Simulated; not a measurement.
What a trial cell of MgSiH2O4 relaxes into

Theory: DFT PBE, scalar-relativistic, plane waves, PAW.

The start puts MgSiH2O4 on the sites of a reported YBi2ClO4 cell (P4/mmm, No. 123), with Mg in place of Y, Si in place of Cl, H in place of Bi, at a guessed volume.

The final relaxation ran on this input, with the default PAW datasets:

```yaml
crystal:
  lattice:
    - [3.2856385322, 0.0, 0.0]
    - [0.0, 3.2856385322, 0.0]
    - [0.0, 0.0, 5.3437027724]
  atoms:
    - { symbol: Mg, position: [0.0, 0.0, 0.0] }
    - { symbol: Si, position: [0.0, 0.0, 0.5] }
    - { symbol: H, position: [0.5, 0.5, 0.7305246653] }
    - { symbol: H, position: [0.5, 0.5, 0.2694753347] }
    - { symbol: O, position: [0.5, 0.0, 0.7196735976] }
    - { symbol: O, position: [0.0, 0.5, 0.7196735976] }
    - { symbol: O, position: [0.5, 0.0, 0.2803264024] }
    - { symbol: O, position: [0.0, 0.5, 0.2803264024] }
basis:
  ecutwfc: 420
kpoints:
  mp_grid: { grid: [12, 12, 8] }
hamiltonian:
  xc: pbe
scf:
  occupations: { method: gaussian, width: 0.1 }
output:
  forces: true
  stress: true
  eigenvalues: true
relax:
  adjacent_minimum: "off"
  f_tol: 0.01
  max_steps: 80
  cell: { stress_tol: 0.05 }
```

Launched as:

```bash
dft run input.yaml --threads 1 --pin off --max-ram 2560MiB --backend cpu --events-out ev --progress --plain --runs-dir out
```

It took 50 s on 1 thread of Arm Neoverse V1, with other jobs on the host, peak memory 0.45 GiB.

End of the output:

```
SCF converged after 8 iterations
Free energy (F): -4857.516428 eV
Harris-Foulkes:  -4857.516428 eV  (|F-HF|=1.82e-12)
Internal energy: -4857.512743 eV  (E = F + TS)
E sigma→0 (E₀):  -4857.514586 eV
Entropy (-TS):   -0.003685 eV (-0.461 meV/atom)
Fermi energy:    9.641514 eV
--- Per-component energies (eV) ---
  E_band       = -283.613245
  E_kinetic    = 852.715994
  E_local      = -2671.744827  (includes V_loc(G=0)·N_el)
  E_nonlocal   = 309.858483
  E_hartree    = 943.574704
  E_xc         = -399.439815
  E_vxc        = -487.770408  (∫ρ·V_xc dr)
  E_paw        = -1437.436643  (= ΣΔE_a)
  E_vpaw       = -173.830323  (= ΣTr[D̂ρ^β])
  E_aug_tail   = 0.008426  (compensation charges beyond the density's cutoff)
  E_ewald      = -2455.049066
  E_smearing   = -0.003685  (= −TS)
  E_closure    =  0.000000  (closes the sum)
  Σ components = -4857.516428   (vs F -4857.516428, Δ=0.00e0)
--- Forces (eV/Å), atoms counted from 1 ---
  atom   1  Mg     0.00000000     0.00000000     0.00000000
  atom   2  Si     0.00000000     0.00000000     0.00000000
  atom   3  H      0.00000000     0.00000000    -0.00038467
  atom   4  H      0.00000000     0.00000000     0.00038467
  atom   5  O      0.00000000     0.00000000    -0.00253302
  atom   6  O      0.00000000     0.00000000    -0.00253302
  atom   7  O      0.00000000     0.00000000     0.00253302
  atom   8  O      0.00000000     0.00000000     0.00253302
  max |Σ_I F_I| component: 2.08e-17 eV/Å
--- Stress (GPa, compression-positive) ---
        0.011790       0.000000       0.000000
        0.000000       0.011790       0.000000
        0.000000       0.000000      -0.000531
  P = ⅓ Tr σ = 0.0077 GPa (0.077 kbar)
--- Relaxed structure (3 steps of the walk, 3 accepted, 1 SCFs on fresh bases) ---
  F+E_penalty+E_count = -4857.51642831 eV   max|allowed force component| = 2.533e-3 eV/Å   (the final SCF, on the basis selected at the relaxed cell)
  cell:  # Å, volume = 57.7649 Å³
    - [3.287462, 0.000000, 0.0]
    - [0.000000, 3.287462, 0.0]
    - [0.0, 0.0, 5.344936]
  atoms:
    - { symbol: Mg, position: [0.000000, 0.000000, 0.000000] }
    - { symbol: Si, position: [0.000000, 0.000000, 0.5] }
    - { symbol: H, position: [0.5, 0.5, 0.730700] }
    - { symbol: H, position: [0.5, 0.5, 0.269300] }
    - { symbol: O, position: [0.5, 0.000000, 0.719719] }
    - { symbol: O, position: [0.000000, 0.5, 0.719719] }
    - { symbol: O, position: [0.5, 0.000000, 0.280281] }
    - { symbol: O, position: [0.000000, 0.5, 0.280281] }
```

Total energies depend on the potentials used, so only differences within one code and one set of settings carry meaning.

The result has space group P4/mmm (No. 123). Mg is coordinated by 8 O at 2.22 Å; Si is coordinated by 8 O at 2.02 Å; H is coordinated by 4 O at 1.64 Å; O has 2 H at 1.64 Å.

Against the elements it lies at -0.79 eV/atom. Formation energies are uncorrected and refer to the elements' standard structures at the same level (H₂, O₂ as molecules).

For metals, differences of a few meV/atom aren't resolved.

A structure relaxed within its symmetry needn't be a true minimum.